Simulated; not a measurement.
This log comes from an electronic-structure code, run on HfO2 in the anatase structure. Cell and atoms come from a relaxation with r2SCAN.

Structure:
```cif
data_structure
_symmetry_space_group_name_H-M 'P 1'
_symmetry_Int_Tables_number 1
_cell_length_a 5.9810
_cell_length_b 5.9810
_cell_length_c 5.9810
_cell_angle_alpha 141.001
_cell_angle_beta 141.001
_cell_angle_gamma 56.337
_cell_volume 84.06
loop_
_atom_site_label
_atom_site_type_symbol
_atom_site_fract_x
_atom_site_fract_y
_atom_site_fract_z
_atom_site_occupancy
Hf1 Hf 0.75000 0.25000 0.50000 1
Hf2 Hf 0.00000 0.00000 0.00000 1
O1 O 0.54789 0.04789 0.50000 1
O2 O 0.79789 0.79789 0.00000 1
O3 O 0.20211 0.20211 0.00000 1
O4 O 0.95211 0.45211 0.50000 1
```

What the program printed (shortened):
```
Crystal: 6 atoms, lattice volume = 84.062 Å³
Basis set: ecut = 500 eV, 2131 PW (Γ)
Bands: 46, of which v1, the nominal top of the filled ones, is band 38 counted from 1 (37 counted from 0)
Symmetry: 16 space group operations
k-points: 150 of 512 (irreducible under 2 space group operations, time reversal used)
Free energy (F): -33752.666423 eV
Fermi energy:    9.570953 eV
--- Per-component energies (eV) ---
  E_band       = -325.997800
  E_kinetic    = 1547.674392
  E_local      = -14502.464110
  E_nonlocal   = -2303.817455
  E_hartree    = 6594.938580
  E_xc         = -860.568594
  E_vxc        = -1009.600897
  E_paw        = -14544.623160
  E_vpaw       = 2696.228568
  E_vtau       = 56.100356
  E_ewald      = -9684.325626
  E_core_change = 0.515280
--- Dielectric response (ions clamped): 2 representative field directions + reference, on 150 of 512 k-points ---
  ε∞ (high-frequency dielectric tensor):
        3.896793     0.000000     0.000000
        0.000000     3.896793     0.000000
        0.000000     0.000000     3.823179
  Born effective charges Z* (e; rows j = field, columns β = displacement):
    site 0:
         5.18808    0.00000    0.00000
         0.00000    5.18808    0.00000
         0.00000    0.00000    4.91900
    site 1:
         5.18808    0.00000    0.00000
         0.00000    5.18808    0.00000
         0.00000    0.00000    4.91900
    site 2:
        -1.04539    0.00000    0.00000
         0.00000   -4.14269    0.00000
         0.00000    0.00000   -2.45950
    site 3:
        -4.14269    0.00000    0.00000
         0.00000   -1.04539    0.00000
         0.00000    0.00000   -2.45950
    site 4:
        -1.04539    0.00000    0.00000
         0.00000   -4.14269    0.00000
         0.00000    0.00000   -2.45950
    site 5:
        -4.14269    0.00000    0.00000
         0.00000   -1.04539    0.00000
         0.00000    0.00000   -2.45950
```

**Question.** Which of these blocks stood in the input: relax, gw, phonons, dielectric, magnetization (spin_orbit)?

**Answer.** dielectric. A response with clamped ions alone is the dielectric block.

**Question.** Which k mesh was typed?

**Answer.** 8×8×8, Γ-centred.

**Question.** How were the bands filled?

**Answer.** Fixed occupations.

**Question.** Which functional?

**Answer.** r2SCAN. The term E_vtau belongs to a meta-GGA, which reads the kinetic-energy density. Close relatives of this functional can't be ruled out from these lines alone.

Wall time 98 s on 1 × NVIDIA H100 80GB HBM3 with 2 threads of AMD EPYC 7R13 Processor (Zen 3) (shared host), load about 2.7 per core; peak host memory 4.4 GiB.

Spin-unpolarised throughout. Whether this structure exists isn't addressed.

For a response run the program warns that the ground state's bands aren't all converged, so ε∞ carries an extra error.
